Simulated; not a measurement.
## Structures of BaTa$_{3}$: which is lowest?

Plane-wave DFT with scalar-relativistic PAW potentials, cutoff 420 eV, Γ-centred meshes chosen by cell and gap, Gaussian smearing with energies taken to zero width. Every cell was relaxed (cell and atoms) in a run of its own, within the symmetry of its start. Functional: PBE.

Relaxed structures (starts from databases or built by putting these elements on another compound's sites):
A. P6_3/mmc, 8 atoms in the computed cell, a = 7.080 Å, c = 4.991 Å; sites (symmetry × multiplicity) Ba -6m2 × 2, Ta mm2 × 6; start: built
B. Fm-3m, 4 atoms in the computed cell, a = 7.001 Å; sites (symmetry × multiplicity) Ba m-3m × 4, Ta -43m × 8 + m-3m × 4; start: built
C. Pm-3m, 4 atoms in the computed cell, a = 4.446 Å; sites (symmetry × multiplicity) Ba m-3m × 1, Ta 4/mm.m × 3; start: built

Q: Rank them by energy. Could pressure change the order?

A:
| structure | group | E − E(lowest) (meV/atom) | V (Å³/atom) | gap on mesh (eV) |
| --- | --- | --- | --- | --- |
| A | P6_3/mmc | 0.0 | 27.08 | 0.00 |
| B | Fm-3m | 184 | 21.45 | 0.00 |
| C | Pm-3m | 414 | 21.98 | 0.00 |

A is lowest, 184 meV/atom under B. B is denser by 5.63 Å³/atom, so pressure favours it: ΔE/ΔV, with ΔE in eV and 1 eV/Å³ = 160.2 GPa, gives about 5 GPa for equal enthalpy if both cells were rigid, a rough figure since the two compress differently. Other structures may lie lower than all of these, and vibrations aren't counted.

Spin-orbit coupling is left out, which matters for the bands of heavy elements.

Run times: 3 timed runs behind this (PBE cell relaxation; inputs of 4 to 8 atoms) took 37 s to 2.5 min of wall time each, on one thread of Intel Xeon Platinum 8375C (Ice Lake). Launch command: `dft run input.yaml --threads 1 --pin off --max-ram 2560MiB --backend cpu --events-out ev --progress --plain --runs-dir out`. The hosts were shared, so the times are rough. The program was a development build.
